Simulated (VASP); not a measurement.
# In: band structure

In, P6_3/mmc (no. 194), 2 atoms in the cell. PBE; PAW potentials In_d (PBE set).

What the run is for: bands; Route: KPOINTS_OPT.

## Input

INCAR:
```
SYSTEM = In
GGA      = PE             ! functional
ISMEAR   = 1              ! smearing method
SIGMA    = 0.05           ! smearing width, eV
LWAVE    = .FALSE.        ! write WAVECAR
LCHARG   = .FALSE.        ! write CHGCAR
NBANDS   = 38             ! bands
PREC     = Accurate       ! precision mode
LASPH    = .TRUE.         ! aspherical terms in the spheres
LREAL    = .FALSE.        ! projectors in reciprocal space
ALGO     = Normal         ! electronic algorithm
EDIFF    = 1E-7           ! SCF threshold, eV
NELM     = 120            ! most SCF steps
GGA_COMPAT= .FALSE.      
ENCUT    = 480            ! plane-wave cutoff, eV
```

KPOINTS:
```
Automatic mesh
0
Gamma
  21 21 11
  0 0 0
```

KPOINTS_OPT:
```
path GMKGALHA,LM,KH
12
line-mode
reciprocal
 0.0000000000  0.0000000000  0.0000000000  G
 0.5000000000  0.0000000000  0.0000000000  M

 0.5000000000  0.0000000000  0.0000000000  M
 0.3333333333  0.3333333333  0.0000000000  K

 0.3333333333  0.3333333333  0.0000000000  K
 0.0000000000  0.0000000000  0.0000000000  G

 0.0000000000  0.0000000000  0.0000000000  G
 0.0000000000  0.0000000000  0.5000000000  A

 0.0000000000  0.0000000000  0.5000000000  A
 0.5000000000  0.0000000000  0.5000000000  L

 0.5000000000  0.0000000000  0.5000000000  L
 0.3333333333  0.3333333333  0.5000000000  H

 0.3333333333  0.3333333333  0.5000000000  H
 0.0000000000  0.0000000000  0.5000000000  A

 0.5000000000  0.0000000000  0.5000000000  L
 0.5000000000  0.0000000000  0.0000000000  M

 0.3333333333  0.3333333333  0.0000000000  K
 0.3333333333  0.3333333333  0.5000000000  H
```

POSCAR:
```
In
1.0
    3.3354847820      0.0000000000      0.0000000000
   -1.6677423910      2.8886145552      0.0000000000
    0.0000000000      0.0000000000      5.5091429200
In
2
Direct
    0.6666666667      0.3333333333      0.7500000000
    0.3333333333      0.6666666667      0.2500000000
```

Commands:
```
cat potpaw_PBE.64/In_d/POTCAR > POTCAR
mpirun -np 1 vasp_std > vasp.out
```

## Result

- Smallest gap over path and mesh (eV): 0.000
- Fermi level (eV): 7.341

VASP 6.6.1 took 149 s on 1 core (Intel Xeon 6975P-C (Granite Rapids)), a shared host.
